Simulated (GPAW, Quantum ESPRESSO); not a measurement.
# Zn K-edge XANES of ZnO (zincite, P6_3mc), part 2 of 6

Do two independent programs agree on the Zn K edge of ZnO (zincite, P6_3mc)? The same cell and functional are run with XSpectra and with GPAW.

Quantum ESPRESSO 7.5 and GPAW 26.7.0; core-hole supercells, plane-wave PAW LDA.

So far. Step 2 (The field without a hole (Quantum ESPRESSO)): The mesh shows a gap of 0.71 eV, so the hole is first treated in a charged cell, without the excited electron. Step 3 (Spectrum without a core hole, Zn atom 1 (Quantum …): Main maxima below 30 eV (height): 12.7 eV (2.08), 22.0 eV (1.42) and 25.2 eV (1.42). A K edge sees empty p states on the absorber.

## 5. The atom with a core hole (Quantum ESPRESSO)

Level of this step: all-electron atom with a core hole and its PAW potential, LDA, scalar-relativistic (Quantum ESPRESSO).

The frozen core must hold the hole, so the absorber gets a data set of its own.

Input file Zn.lda-dn-kjpaw-1sch.ld1.in:

```
&input
   title='Zn', zed=30., rel=1, iswitch=3, dft='PZ',
   config='1s1 2s2 2p6 3s2 3p6 4s2 4p1 3d10'
/
&inputp
   file_pseudopw='Zn.lda-dn-kjpaw-1sch.UPF', author='',
   lpaw=.true.,
   pseudotype=3,
   lloc=-1,
   rcloc=1.9,
   which_augfun='PSQ',
   rmatch_augfun_nc=.true.,
   nlcc=.true.,
   new_core_ps=.true.,
   rcore=1.0,
   tm=.true.,
   zval=13,
   lgipaw_reconstruction=.true., use_paw_as_gipaw=.true.
/
6
4S  1  0  2.00  0.00  1.08  2.20  0.0
4S  1  0  0.00  6.10  1.08  2.20  0.0
4P  2  1  1.00  0.00  1.08  2.20  0.0
4P  2  1  0.00  6.30  1.08  2.20  0.0
3D  3  2  10.00  0.00  1.08  1.70  0.0
3D  3  2  0.00  -0.80  1.08  1.70  0.0
```

Run with:

```sh
> ld1.x < Zn.lda-dn-kjpaw-1sch.ld1.in > Zn.lda-dn-kjpaw-1sch.ld1.out
```

Log:

```text
     [... banner and references ...]
PAW data will be used for GIPAW calculation
     --------------------------- All-electron run ----------------------------

     Zn
     scalar relativistic calculation

     atomic number is 30.00
     dft =PZ   lsd =0 sic =0 latt =0  beta=0.20 tr2=1.0E-14
     Exchange-correlation= PZ
                           (   1   1   0   0   0   0   0)
     mesh =1201 r(mesh) =  99.36527 a.u. xmin = -7.00 dx = 0.01250
     1 Ry =  13.60569312 eV, c = 137.03599908

     n l     nl                  e(Ry)          e(Ha)          e(eV)
     1 0     1S 1( 1.00)      -724.4881      -362.2441     -9857.1634
     2 0     2S 1( 2.00)       -90.5901       -45.2951     -1232.5411
     2 1     2P 1( 6.00)       -80.4858       -40.2429     -1095.0655
[...]
3 2     3D 1(10.00)        -1.4557        -0.7278       -19.8057

     final scf error:  3.6E-15 reached in  34 iterations

     Etot =   -2875.264432 Ry,   -1437.632216 Ha,  -39119.965514 eV

     Ekin =    2912.134958 Ry,    1456.067479 Ha,   39621.614570 eV
     Encl =   -7111.306219 Ry,   -3555.653109 Ha,  -96754.250117 eV
     Eh   =    1445.471467 Ry,     722.735733 Ha,   19666.641192 eV
     Exc  =    -121.564638 Ry,     -60.782319 Ha,   -1653.971159 eV

     normalization and overlap integrals

     s(1S/1S) =  1.000000  <r> =   0.0499  <r2> =    0.0033  r(max) =   0.0329
     s(1S/2S) = -0.004471
     s(1S/3S) = -0.001674
     s(1S/4S) = -0.000442
     s(2S/2S) =  1.000000  <r> =   0.2212  <r2> =    0.0577  r(max) =   0.1848
[...]
s(2P/2P) =  1.000000  <r> =   0.1915  <r2> =    0.0449  r(max) =   0.1475
     s(2P/3P) = -0.000807
     s(2P/4P) = -0.000144
     s(3S/3S) =  1.000000  <r> =   0.6615  <r2> =    0.5057  r(max) =   0.5691
[...]
Encl =   -7111.306219 Ry,   -3555.653109 Ha,  -96754.250117 eV
     Eh   =    1445.471467 Ry,     722.735733 Ha,   19666.641192 eV
     Exc  =    -121.564638 Ry,     -60.782319 Ha,   -1653.971159 eV

     normalization and overlap integrals

[...]
s(2S/4S) = -0.000256
     s(2P/2P) =  1.000000  <r> =   0.1915  <r2> =    0.0449  r(max) =   0.1475
     s(2P/3P) = -0.000807
     s(2P/4P) = -0.000144
     s(3S/3S) =  1.000000  <r> =   0.6615  <r2> =    0.5057  r(max) =   0.5691
     s(3S/4S) = -0.000151
     s(3P/3P) =  1.000000  <r> =   0.6816  <r2> =    0.5485  r(max) =   0.5691
     s(3P/4P) = -0.000090
     s(4S/4S) =  1.000000  <r> =   2.3618  <r2> =    6.4948  r(max) =   1.9132
     s(4P/4P) =  1.000000  <r> =   3.3628  <r2> =   13.6339  r(max) =   2.5189
     s(3D/3D) =  1.000000  <r> =   0.8075  <r2> =    0.8559  r(max) =   0.5280

     ------------------------ End of All-electron run ------------------------

     ---------------------- Testing the pseudopotential ----------------------

     Zn
     scalar relativistic calculation

     atomic number is 30.00   valence charge is 13.00
     dft = SLA  PZ   NOGX NOGC   lsd =0 sic =0 latt =0  beta=0.20 tr2=1.0E-14
     mesh =1201 r(mesh) =  99.36527 xmin = -7.00 dx = 0.01250

     n l     nl             e AE (Ry)        e PS (Ry)    De AE-PS (Ry)
     1 0     4S   1( 2.00)       -0.65924       -0.65924        0.00000
     2 1     4P   1( 1.00)       -0.20414       -0.20414        0.00000
     3 2     3D   1(10.00)       -1.45569       -1.45569        0.00000

     eps = 8.9E-17  iter =  4

     Etot =   -2875.264432 Ry,   -1437.632216 Ha,  -39119.965514 eV
     Etotps =  -248.890816 Ry,    -124.445408 Ha,   -3386.332069 eV

     Ekin =     270.848520 Ry,     135.424260 Ha,    3685.081853 eV
     Encl =    -544.084081 Ry,    -272.042041 Ha,   -7402.641042 eV
     Ehrt =     145.909377 Ry,      72.954688 Ha,    1985.198201 eV
     Ecxc =    -121.564632 Ry,     -60.782316 Ha,   -1653.971080 eV
     (Ecc =     -19.128193 Ry,      -9.564097 Ha,    -260.252324 eV)

     ---------------------- End of pseudopotential test ----------------------
```

The job ended after 1.1 s (1 MPI rank of Intel Xeon 6975P-C (Granite Rapids), shared host; peak memory 0.12 GiB).

Removing the core electron and adding it to the valence shell costs the free atom 9675.6 eV.

## 6. Supercell with FCH, Zn atom 1 (Quantum ESPRESSO)

The holes are 5.6 Å apart. The excited electron is left out and a uniform background balances the charge.

Input file scf.in:

```
&control
   calculation='scf', prefix='x', pseudo_dir='../pp', outdir='tmp', tprnfor=.true.
/
&system
   ibrav=0, nat=12, ntyp=3, nbnd=58
   ecutwfc=62, ecutrho=410
   occupations='fixed'
   tot_charge=1
/
&electrons
   conv_thr=1.2e-07, electron_maxstep=120
   mixing_beta=0.5
/
ATOMIC_SPECIES
Zn0 1.0 Zn.lda-dn-kjpaw-1sch.UPF
Zn 1.0 Zn.lda-dn-kjpaw.UPF
O 1.0 O.lda-n-kjpaw.UPF
CELL_PARAMETERS angstrom
  0.00000000 -5.62796655 0.00000000
  4.87396200 -2.81398327 0.00000000
  -1.62465400 2.81398327 5.20570900
ATOMIC_POSITIONS crystal
Zn0  0.66666667 0.33333333 0.00000000
Zn   0.00000000 0.66666667 0.00000000
Zn   0.33333333 0.00000000 0.00000000
Zn   0.83333333 0.16666667 0.50000000
Zn   0.16666667 0.50000000 0.50000000
Zn   0.50000000 0.83333333 0.50000000
O    0.95967000 0.29300333 0.87901000
O    0.29300333 0.62633667 0.87901000
O    0.62633667 0.95967000 0.87901000
O    0.79300333 0.45967000 0.37901000
O    0.12633667 0.79300333 0.37901000
O    0.45967000 0.12633667 0.37901000
K_POINTS automatic
4 4 4 0 0 0
```

Run with:

```sh
> OMP_NUM_THREADS=1 mpirun --oversubscribe --bind-to none -np 4 pw.x -nk 4 -in scf.in > scf.out
```

Log:

```text
     [... banner and references ...]
[banner, memory and clock lines left out]
using ibrav=0 with symmetry is DISCOURAGED, use correct ibrav instead

     G-vector sticks info

     bravais-lattice index     =            0
     lattice parameter (alat)  =      10.6353  a.u.
     unit-cell volume          =     963.6296 (a.u.)^3
     number of atoms/cell      =           12
     number of atomic types    =            3
     number of electrons       =       108.00
     number of Kohn-Sham states=           58
     kinetic-energy cutoff     =      62.0000  Ry
     charge density cutoff     =     410.0000  Ry
     scf convergence threshold =      1.2E-07
     mixing beta               =       0.5000
     number of iterations used =            8  plain     mixing
     Exchange-correlation= SLA  PZ   NOGX NOGC
                           (   1   1   0   0   0   0   0)

     celldm(1)=  10.635315  celldm(2)=   0.000000  celldm(3)=   0.000000
     celldm(4)=   0.000000  celldm(5)=   0.000000  celldm(6)=   0.000000

     crystal axes: (cart. coord. in units of alat)
               a(1) = (   0.000000  -1.000000   0.000000 )
               a(2) = (   0.866025  -0.500000   0.000000 )
               a(3) = (  -0.288675   0.500000   0.924972 )

     reciprocal axes: (cart. coord. in units 2 pi/alat)
               b(1) = ( -0.577350 -1.000000  0.360371 )
               b(2) = (  1.154701  0.000000  0.360371 )
               b(3) = (  0.000000  0.000000  1.081114 )

     PseudoPot. #1 for Zn:     Pseudo is Projector augmented-wave + core cor, Zval = 13.0

     PseudoPot. #2 for Zn:     Pseudo is Projector augmented-wave + core cor, Zval = 12.0

     ../pp/O.lda-n-kjpaw.UPF
[...]
iteration # 21     ecut=    62.00 Ry     beta= 0.50
     Davidson diagonalization with overlap
     ethr =  4.01E-10,  avg # of iterations =  6.3

     End of self-consistent calculation

          k = 0.0000 0.0000 0.0000 (  7969 PWs)   bands (ev):

   -11.1383 -10.4825 -10.4825 -10.4579  -9.7363  -9.5164  -7.0598  -7.0598
    -6.9198  -6.9198  -6.9107   0.5386   1.2412   1.2755   1.2755   1.5130
     1.5574   1.5574   1.5815   1.6104   1.6104   1.7415   1.7415   1.9230
     1.9230   2.0087   2.3418   2.3418   2.6024   2.7325   2.7325   2.7692
     2.7692   2.8778   2.8778   3.0181   3.1273   3.1415   3.1415   3.3598
     3.4736   3.6328   3.6328   4.6874   4.6874   4.9083   5.3778   5.3778
     5.8058   5.8316   5.8316   6.8142   6.9700   6.9700   7.4443  11.6355
    13.4339  14.0416

     [... bands of 13 further k-points ...]

     highest occupied, lowest unoccupied level (ev):     6.9700    7.4443

!    total energy              =   -1686.56369327 Ry
     total all-electron energy =    -21708.182242 Ry
     estimated scf accuracy    <       0.00000011 Ry

     The total energy is the sum of the following terms:
     one-electron contribution =    -477.42387400 Ry
     hartree contribution      =     362.20014147 Ry
     xc contribution           =    -324.48559185 Ry
     ewald contribution        =    -667.38630586 Ry
     one-center paw contrib.   =    -579.46806302 Ry

     convergence has been achieved in  21 iterations

     Forces acting on atoms (cartesian axes, Ry/au):

     atom    1 type  1   force =    -0.00000000    0.00000000    0.00369008
     atom    2 type  2   force =     0.00000000    0.00000000    0.01800734
     atom    3 type  2   force =     0.00000000    0.00000000    0.01444690
[...]
atom   11 type  3   force =     0.00000000    0.00000000    0.00264928
     atom   12 type  3   force =     0.00000000    0.00000000    0.00343460

     Total force =     0.119232     Total SCF correction =     0.000445

     XML data file, charge density, pseudopotentials, collected wavefunctions
```

Elapsed: 1.8 min, on 4 MPI ranks; peak memory 0.3 GiB.

Energy with the hole: -295354.866 eV, cores included.

(Continued in part 3 of 6.)

[Banner, clock and machine lines of the logs are left out without a mark of their own.]

[Logs are printed without paths, hosts, clocks, repeated set-up lines and the standing remarks that a program may print on its own settings, such as how far it seeks lower states.]

[Hosts, paths, dates, database ids (printed as entryN), source tags and the programs' standing remarks are cut or masked in the printed files.]

[Lists of maxima count a maximum above −3 eV only where it reaches 4 % of the highest in the window and stands out from its surroundings by 2 % of it (1.5 % where it reaches 55 %); shoulders and weaker maxima are passed over, and of the rest the first, up to two pre-edge ones and the few strongest are named.]
